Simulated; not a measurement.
# Two states of VO

```
CELL_PARAMETERS angstrom
4.43833 2.21916 2.21916
2.21916 4.43833 2.21916
2.21916 2.21916 4.43833
ATOMIC_POSITIONS crystal
V 0.00000 0.00000 0.00000
V 0.50000 0.50000 0.50000
O 0.25000 0.25000 0.25000
O 0.75000 0.75000 0.75000
```

The numbers come from plane-wave PAW DFT: PBE, with U_eff = 2.1 eV on V d (all-electron-ortho-atomic projectors), 420 eV, 7×7×7 Γ-centred k points, gaussian occupations (width 0.0219 eV). Nothing was relaxed.

State A: V1 up, V2 up (collinear spin). State B: V1 up, V2 down (collinear spin).

Q: Compare the two self-consistent states.

A: State B is lower by 115.9 meV an atom at zero smearing.

| state | free energy (meV/atom) | largest moment in a small sphere (μB) | net moment (μB/cell) | gap on mesh (eV) | pressure (GPa) | largest force (eV/Å) |
| --- | --- | --- | --- | --- | --- | --- |
| A | 115.9 | 2.32 | 6.00 | 0.60 | -0.4 | 0.00 |
| B | 0.0 | 2.27 | 0.00 | 1.42 | -5.7 | 0.00 |

Origin: a known structure type with other elements, at an estimated volume, so it need not be a known compound. Caveats: an odd or shifted mesh can miss the band edges, so this level's true gap may be smaller.

Of two timed runs behind this (inputs of 4 atoms), the shorter needed 19 s of wall time and the longer 22 s, on one thread (processor not recorded). The program was a development build.
